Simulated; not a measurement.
The calculation used DFT PBE, scalar-relativistic, plane waves, PAW. Settings: cutoff 420 eV, Γ-centred meshes spaced at most about 0.3 Å⁻¹, and about 0.25 Å⁻¹ or finer for metals (2π included), Gaussian smearing. No spin polarisation.

Each guess is relaxed in cell and atoms at zero pressure, on a coarse mesh first where it starts far from rest and then on a converged one. The steps can't lower the symmetry of the start, but it can rise. Energies are static (0 K, no zero-point motion).

Two unrelaxed guesses for Sb2O:

A.

Space group P6/mmm (No. 191). a = 5.087 Å, b = 5.087 Å, c = 3.234 Å, α = 90.00°, β = 90.00°, γ = 120.00°
| atom | site | symmetry | x | y | z |
| --- | --- | --- | --- | --- | --- |
| Sb | 2d | -6m2 | 0.3333 | 0.6667 | 0.5000 |
| O | 1a | 6/mmm | 0.0000 | 0.0000 | 0.0000 |

B.

Space group P4_2/mnm (No. 136). a = 6.291 Å, b = 6.291 Å, c = 3.844 Å, α = 90.00°, β = 90.00°, γ = 90.00°
| atom | site | symmetry | x | y | z |
| --- | --- | --- | --- | --- | --- |
| Sb | 4f | m.2m | 0.2961 | 0.2961 | 0.0000 |
| O | 2a | m.mm | 0.0000 | 0.0000 | 0.0000 |

**Question.** Where do they end, and which end is lower?

**Answer.** B ends lower, by 0.66 eV/atom. A: P6/mmm at 24.2 Å³/atom → P6/mmm at 20.7 Å³/atom; B: P4_2/mnm at 25.4 Å³/atom → P4_2/mnm at 22.4 Å³/atom. Counting O atoms around Sb (those within 1.25 times the shortest such distance or 1.15 times the sum of covalent radii, 1.27 where that leaves under three; the shortest distance is added where it exceeds 1.18 times the sum of covalent radii), the end of A has Sb 6 from 3.2 Å and the end of B has Sb 1. The end of A holds Sb–Sb bonds in all directions (shortest 2.81 Å); in the end of B the shortest Sb–Sb distance is 3.12 Å, near bonding range too. End of A. Conventional cell: a = 4.869 Å, c = 3.023 Å. Around Sb lie 3 Sb at 2.81 Å, 2 Sb at 3.02 Å and 6 O at 3.19 Å; around O lie 2 O at 3.02 Å and 12 Sb at 3.19 Å (long against covalent radii, as for large ions). End of B. Conventional cell: a = 6.562 Å, c = 3.120 Å. Sb has 1 O at 2.04 Å; around O lie 2 Sb at 2.04 Å.

Ends held by symmetry can be saddle points. No dispersion correction is applied, so the spacing and binding between layers, chains or molecules are poorly described (P4_2/mnm), and this can change margins and order among such cells. These runs have no spin–orbit coupling, which can matter for Sb. O stands nearly free of neighbours here, and without spin polarisation the energy of such atoms comes out too high.
